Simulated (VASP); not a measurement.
# CaS in VASP: one cell, several levels of theory, part 2 of 2

The system is CaS, a lower-symmetry cell derived from the CsCl type prototype, a generated structure that needn't be the ground state.

VASP 6.6.1, plane waves, PAW.

## Step 3: r2SCAN

Input file INCAR:

```
ENCUT = 520.000000
SIGMA = 0.010000
EDIFF = 1.00e-07
ALGO = Normal
METAGGA = R2SCAN
PREC = Accurate
IBRION = -1
ISIF = 2
ISMEAR = 0
NBANDS = 15
NELM = 120
NSW = 0
LASPH = .TRUE.
LCHARG = .FALSE.
LWAVE = .FALSE.
LREAL = .FALSE.
```

Input file KPOINTS:

```
KPOINTS created by Atomic Simulation Environment
0
Gamma
8 8 8
0 0 0
```

Input file KPOINTS_OPT:

```
special points
5
Reciprocal
0.0000000000 0.0000000000 0.0000000000 1
0.0000000000 0.5000000000 0.0000000000 1
0.5000000000 0.5000000000 0.0000000000 1
0.5000000000 0.5000000000 0.5000000000 1
0.0000000000 0.5000000000 0.5000000000 1
```

Input file POSCAR:

```
Ca S
 1.0000000000000000
     3.5399125780000000    0.0630471596000000    0.0630471596000000
     0.0630471596000000    3.5399125780000000    0.0630471596000000
     0.0630471596000000    0.0630471596000000    3.5399125780000000
 Ca  S
   1   1
Cartesian
  0.0000000000000000  0.0000000000000000  0.0000000000000000
  1.8330034486000000  1.8330034486000000  1.8330034485999998
```

Started as:

```bash
$ mpirun -np 1 vasp_std
```

Printed to the terminal (iteration lines stand in OSZICAR):

```text
POSCAR found type information on POSCAR CaS
 POSCAR found :  2 types and       2 ions
 -----------------------------------------------------------------------------
|                                                                             |
|                                                                             |
|     You enforced a specific xc type in the INCAR file but a different       |
|     I HOPE YOU KNOW WHAT YOU ARE DOING!                                     |
|                                                                             |
 -----------------------------------------------------------------------------

 LDA part: xc-table for (None), standard interpolation
 POSCAR, INCAR and KPOINTS ok, starting setup
 FFT: planning ... GRIDC
 FFT: planning ... GRID_SOFT
 FFT: planning ... GRID
 WAVECAR not read
 entering main loop
 Start KPOINTS_OPT (optional k-point list driver)
k-point batch [1-5\5]
```

OSZICAR:

```text
N       E                     dE             d eps       ncg     rms          rms(c)
DAV:   1     0.998108990054E+02    0.99811E+02   -0.77611E+03  1950   0.103E+03
DAV:   2    -0.173921459244E+02   -0.11720E+03   -0.10984E+03  2405   0.259E+02
DAV:   3    -0.221741141135E+02   -0.47820E+01   -0.46729E+01  2653   0.498E+01
DAV:   4    -0.223810624280E+02   -0.20695E+00   -0.20679E+00  2733   0.934E+00
DAV:   5    -0.223823136139E+02   -0.12512E-02   -0.12511E-02  2695   0.778E-01    0.523E+00
DAV:   6    -0.191378038393E+02    0.32445E+01   -0.14715E+00  2814   0.109E+01    0.454E+00
DAV:   7    -0.191454234371E+02   -0.76196E-02   -0.31484E-01  2489   0.361E+00    0.148E+00
DAV:   8    -0.191384973109E+02    0.69261E-02   -0.45596E-02  2342   0.149E+00    0.977E-01
DAV:   9    -0.191373288079E+02    0.11685E-02   -0.73132E-03  2370   0.884E-01    0.274E-01
DAV:  10    -0.191374312581E+02   -0.10245E-03   -0.34971E-04  2330   0.162E-01    0.491E-02
DAV:  11    -0.191374468164E+02   -0.15558E-04   -0.19715E-04  2286   0.850E-02    0.196E-02
DAV:  12    -0.191374398462E+02    0.69702E-05   -0.26266E-05  2517   0.356E-02    0.433E-03
DAV:  13    -0.191374399439E+02   -0.97689E-07   -0.16774E-06  2326   0.105E-02    0.223E-03
DAV:  14    -0.191374398359E+02    0.10799E-06   -0.76023E-08  2149   0.179E-03    0.126E-03
DAV:  15    -0.191374395150E+02    0.32091E-06   -0.72302E-08  1213   0.184E-03    0.630E-04
DAV:  16    -0.191374395576E+02   -0.42616E-07   -0.61971E-09  1101   0.588E-04
   1 F= -.19137440E+02 E0= -.19137440E+02  d E =-.201479E-19
       N       E                     dE             ncg
DAV:   1     0.142369073883E+04   -0.26827E+04      150
DAV:   2     0.804921392534E+03   -0.61877E+03      185
DAV:   3     0.781798681781E+03   -0.23123E+02      178
DAV:   4     0.780798175324E+03   -0.10005E+01      233
DAV:   5     0.780791409937E+03   -0.67654E-02      185
DAV:   6     0.780791211854E+03   -0.19808E-03      210
DAV:   7     0.780791209304E+03   -0.25498E-05      201
DAV:   8     0.780791209219E+03   -0.84666E-07      175
```

Parts of OUTCAR:

```text
k-points           NKPTS =     65   k-points in BZ     NKDIM =     65   number of bands    NBANDS=     15

   NELECT =      16.0000    total number of electrons

   dimension x,y,z NGX =    28 NGY =   28 NGZ =   28
   dimension x,y,z NGXF=    56 NGYF=   56 NGZF=   56

  energy-cutoff  :      520.00
  volume of cell :       44.32
      direct lattice vectors                 reciprocal lattice vectors
     3.539912578  0.063047160  0.063047160     0.282669044 -0.004946345 -0.004946345
     0.063047160  3.539912578  0.063047160    -0.004946345  0.282669044 -0.004946345
     0.063047160  0.063047160  3.539912578    -0.004946345 -0.004946345  0.282669044

 k-points in reciprocal lattice and weights: KPOINTS created by Atomic Simulation Env
   0.00000000  0.00000000  0.00000000       0.002
   0.12500000 -0.00000000 -0.00000000       0.012
   0.25000000 -0.00000000 -0.00000000       0.012
   0.37500000 -0.00000000 -0.00000000       0.012
   0.50000000 -0.00000000 -0.00000000       0.006
   0.12500000  0.12500000 -0.00000000       0.012
   0.25000000  0.12500000 -0.00000000       0.023
   0.37500000  0.12500000 -0.00000000       0.023
[... 57 more k-points ...]

 E-fermi :   4.0948

 k-point     1 :       0.0000    0.0000    0.0000
  band No.  band energies     occupation
      1     -38.4593      2.00000
      2     -18.5028      2.00000
      3     -18.4843      2.00000
      4     -18.4843      2.00000
      5      -8.7951      2.00000
      6       3.2715      2.00000
      7       3.2715      2.00000
      8       3.4405      2.00000
      9       6.0557      0.00000
     10       6.0557      0.00000
     11       7.6785      0.00000
     12       9.4728      0.00000
     13       9.4728      0.00000
     14       9.7347      0.00000
     15      14.4239      0.00000

 k-point     2 :       0.1250   -0.0000   -0.0000
  band No.  band energies     occupation
      1     -38.4569      2.00000
      2     -18.5265      2.00000
      3     -18.4914      2.00000
      4     -18.4811      2.00000
      5      -8.6916      2.00000
      6       2.4425      2.00000
      7       3.2318      2.00000
      8       3.3777      2.00000
      9       6.1766      0.00000
     10       6.6129      0.00000
     11       8.3069      0.00000
     12       9.5455      0.00000
     13       9.5698      0.00000
     14       9.7582      0.00000
     15      13.9957      0.00000

 k-point     3 :       0.2500   -0.0000   -0.0000
  band No.  band energies     occupation
      1     -38.4510      2.00000
      2     -18.6047      2.00000
      3     -18.4862      2.00000
      4     -18.4733      2.00000
      5      -8.4247      2.00000
      6       1.0373      2.00000
      7       3.1359      2.00000
      8       3.3454      2.00000
      9       6.5050      0.00000
     10       7.6166      0.00000
     11       9.3511      0.00000
     12       9.7505      0.00000
     13       9.8601      0.00000
     14       9.9505      0.00000
     15      13.0136      0.00000

 k-point     4 :       0.3750   -0.0000   -0.0000
  band No.  band energies     occupation
      1     -38.4452      2.00000
      2     -18.6827      2.00000
      3     -18.4795      2.00000
      4     -18.4655      2.00000
      5      -8.1272      2.00000
      6      -0.0397      2.00000
      7       3.0401      2.00000
      8       3.3124      2.00000
      9       6.9108      0.00000
     10       8.8626      0.00000
     11       9.6891      0.00000
     12      10.0219      0.00000
     13      10.2790      0.00000
     14      10.4188      0.00000
     15      12.0446      0.00000

 k-point     5 :       0.5000   -0.0000   -0.0000
  band No.  band energies     occupation
      1     -38.4427      2.00000
      2     -18.7147      2.00000
      3     -18.4767      2.00000
      4     -18.4623      2.00000
      5      -7.9922      2.00000
      6      -0.4441      2.00000
      7       3.0004      2.00000
      8       3.2977      2.00000
      9       7.1159      0.00000
     10       9.6363      0.00000
     11      10.0069      0.00000
     12      10.1942      0.00000
     13      10.2046      0.00000
     14      10.5272      0.00000
     15      11.6230      0.00000

 k-point     6 :       0.1250    0.1250   -0.0000
  band No.  band energies     occupation
      1     -38.4545      2.00000
      2     -18.5320      2.00000
      3     -18.5089      2.00000
      4     -18.4829      2.00000
      5      -8.6039      2.00000
      6       2.3986      2.00000
      7       2.6387      2.00000
      8       3.3219      2.00000
      9       6.4376      0.00000
     10       6.9559      0.00000
     11       8.5952      0.00000
     12       9.2799      0.00000
     13       9.7439      0.00000
     14      10.0189      0.00000
     15      14.1162      0.00000

 k-point     7 :       0.2500    0.1250   -0.0000
  band No.  band energies     occupation
      1     -38.4487      2.00000
      2     -18.6000      2.00000
      3     -18.5094      2.00000
      4     -18.4760      2.00000
      5      -8.3618      2.00000
      6       1.1554      2.00000
      7       2.6446      2.00000
      8       3.3177      2.00000
      9       6.7170      0.00000
     10       7.8602      0.00000
     11       8.9945      0.00000
     12       9.2307      0.00000
     13       9.9437      0.00000
     14      10.6729      0.00000
     15      13.4569      0.00000

 k-point     8 :       0.3750    0.1250   -0.0000
  band No.  band energies     occupation
      1     -38.4429      2.00000
      2     -18.6759      2.00000
      3     -18.5022      2.00000
      4     -18.4684      2.00000
      5      -8.0860      2.00000
      6       0.1162      2.00000
      7       2.6918      2.00000
      8       3.3030      2.00000
      9       6.9807      0.00000
     10       8.8707      0.00000
     11       9.3521      0.00000
     12       9.4867      0.00000
     13       9.9603      0.00000
     14      11.2070      0.00000
     15      12.6233      0.00000

 k-point     9 :       0.5000    0.1250   -0.0000
  band No.  band energies     occupation
      1     -38.4404      2.00000
      2     -18.7075      2.00000
      3     -18.4999      2.00000
      4     -18.4651      2.00000
      5      -7.9531      2.00000
      6      -0.2898      2.00000
      7       2.6836      2.00000
      8       3.2811      2.00000
      9       7.1476      0.00000
     10       9.2254      0.00000
     11       9.5760      0.00000
     12       9.7931      0.00000
     13      10.0571      0.00000
     14      11.4579      0.00000
     15      12.2320      0.00000

 k-point    10 :      -0.3750    0.1250    0.0000
  band No.  band energies     occupation
      1     -38.4428      2.00000
      2     -18.6766      2.00000
      3     -18.5046      2.00000
      4     -18.4681      2.00000
      5      -8.0663      2.00000
      6       0.0741      2.00000
      7       2.6368      2.00000
      8       3.2662      2.00000
      9       7.0964      0.00000
     10       8.9098      0.00000
     11       9.1518      0.00000
     12       9.5269      0.00000
     13      10.2378      0.00000
     14      11.3781      0.00000
     15      12.5436      0.00000

 k-point    11 :      -0.2500    0.1250    0.0000
  band No.  band energies     occupation
      1     -38.4486      2.00000
      2     -18.6001      2.00000
      3     -18.5137      2.00000
      4     -18.4754      2.00000
      5      -8.3364      2.00000
      6       1.0803      2.00000
      7       2.5720      2.00000
      8       3.2702      2.00000
      9       6.8489      0.00000
     10       7.9511      0.00000
     11       8.8084      0.00000
     12       9.3124      0.00000
     13      10.1995      0.00000
     14      10.8693      0.00000
     15      13.2941      0.00000

 k-point    12 :      -0.1250    0.1250    0.0000
  band No.  band energies     occupation
      1     -38.4545      2.00000
      2     -18.5254      2.00000
      3     -18.5189      2.00000
      4     -18.4822      2.00000
      5      -8.5873      2.00000
      6       2.2697      2.00000
      7       2.6449      2.00000
      8       3.2900      2.00000
      9       6.5099      0.00000
     10       7.0499      0.00000
     11       8.4744      0.00000
     12       9.3885      0.00000
     13       9.9132      0.00000
     14      10.0750      0.00000
     15      13.9634      0.00000

[... the tables of k-points 13 to 65 left out ...]

  Total       -0.7658640     -0.7658640     -0.7658640      0.0841766      0.0841766      0.0841766
  in kB      -27.6881042    -27.6881042    -27.6881042      3.0432176      3.0432176      3.0432176
  external PRESSURE =     -27.6881042 kB  Pullay stress =       0.0000000 kB

 POSITION                                       TOTAL-FORCE (eV/Angst)
 -----------------------------------------------------------------------------------
      0.00000      0.00000      0.00000         0.000000      0.000000      0.000000
      1.83300      1.83300      1.83300        -0.000000     -0.000000      0.000000
 -----------------------------------------------------------------------------------
    total drift:                                0.000000      0.000000      0.000000

  FREE ENERGIE OF THE ION-ELECTRON SYSTEM (eV)
  ---------------------------------------------------
  free  energy   TOTEN  =       -19.1374395576 eV

  energy  without entropy=      -19.1374395576  energy(sigma->0) =      -19.13743956
```

Wall time 2.3 min (1 MPI rank of Intel Xeon Platinum 8488C, shared host); peak memory 0.22 GiB.

The levels at the points of KPOINTS_OPT are read from vasprun.xml.

Levels at the named points, in eV from the top of band v (v: the last filled band by count, c: the next):

```tsv
point	v−1	v	c	c+1
Γ	-0.76	-0.60	2.02	2.02
X	-1.04	-0.74	3.08	5.60
M	-3.12	0.00	1.87	3.94
R	-3.40	-3.40	4.90	5.49
```

The r2SCAN gap is 1.87 eV, direct at M. Pressure: -2.77 GPa; the forces vanish within 0.01 eV/Å.

## Step 4: What came out

What follows sums up all 2 parts.

| level | gap (eV) | pressure (GPa) |
| --- | --- | --- |
| PBE | 1.41 | -2.12 |
| r2SCAN | 1.87 | -2.77 |

The gap spans 1.41 eV (PBE) to 1.87 eV (r2SCAN). At this one volume the pressure spans -2.8 GPa (r2SCAN) to -2.1 GPa (PBE): PBE wants the largest cell and r2SCAN the smallest.
